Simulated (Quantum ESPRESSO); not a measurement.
Write the native input for Quantum ESPRESSO 7.5 that does the following.

```
Task                : single point
Functional          : PW91
Dispersion          : D2
Potentials or basis : JTH 2.0 LDA
Cutoff              : 490 eV
Density cutoff      : 2939 eV
k mesh              : 9 × 9 × 3
Occupations         : gaussian, width 0.136 eV
Spin                : no spin polarisation
Mixing beta         : 0.5
Most SCF iterations : 120
SCF threshold       : 8e-10 Ry
Startingwfc         : random
```

The system is Tl3Ge.

```xyz
4
Lattice="1.8792 -2.6726 0.0000 1.8792 2.6726 0.0000 0.0000 0.0000 10.6884" Properties=species:S:1:pos:R:3 pbc="T T T"
Tl    1.8792    0.0000    8.0240
Tl    0.0000    0.0000    5.3442
Tl    1.8792    0.0000    2.6644
Ge    0.0000    0.0000    0.0000
```

The cell was built by a generator and needn't be a form met in nature.

One way to write it, as run:

pw.in

```
&CONTROL
  calculation = 'scf'
  prefix = 'pwscf'
  outdir = './tmp'
  pseudo_dir = './pseudo'
  tprnfor = .true.
  tstress = .true.
  disk_io = 'nowf'
/
&SYSTEM
  ibrav = 0
  nat = 4
  ntyp = 2
  ecutwfc = 36
  ecutrho = 216
  nbnd = 36
  input_dft = 'pw91'
  occupations = 'smearing'
  smearing = 'gaussian'
  degauss = 0.00999582
  vdw_corr = 'grimme-d2'
/
&ELECTRONS
  conv_thr = 8d-10
  electron_maxstep = 120
  mixing_beta = 0.5
  startingwfc = 'random'
/
ATOMIC_SPECIES
Tl   204.3800 Tl.LDA_PW-JTH.UPF
Ge    72.6300 Ge.LDA_PW-JTH.UPF
CELL_PARAMETERS bohr
   3.5511639037   -5.0505650752    0.0000000000
   3.5511639037    5.0505650752    0.0000000000
   0.0000000000    0.0000000000   20.1982081234
ATOMIC_POSITIONS bohr
Tl     3.5511639037    0.0000000000   15.1631992064
Tl     0.0000000000    0.0000000000   10.0991040617
Tl     3.5511639037    0.0000000000    5.0350089170
Ge     0.0000000000    0.0000000000    0.0000000000
K_POINTS automatic
9 9 3 0 0 0
```

Potentials or basis: JTH 2.0 LDA.

Run with:

```console
$ OMP_NUM_THREADS=1 pw.x -in pw.in > pw.out
```

It gave:

* Largest force: 0.595 eV/Å
* Band gap on the k mesh: none (metal or under the smearing width)

Caveat: D2 keeps the scale fitted for PBE; the potentials were made for another functional, which shifts forces and pressure; the cutoff lies well under what these potentials need, so the values aren't converged.

Run time: 57 s on 1 thread of AMD EPYC 9R45 (Zen 5) (shared host), peak memory 0.25 GiB.
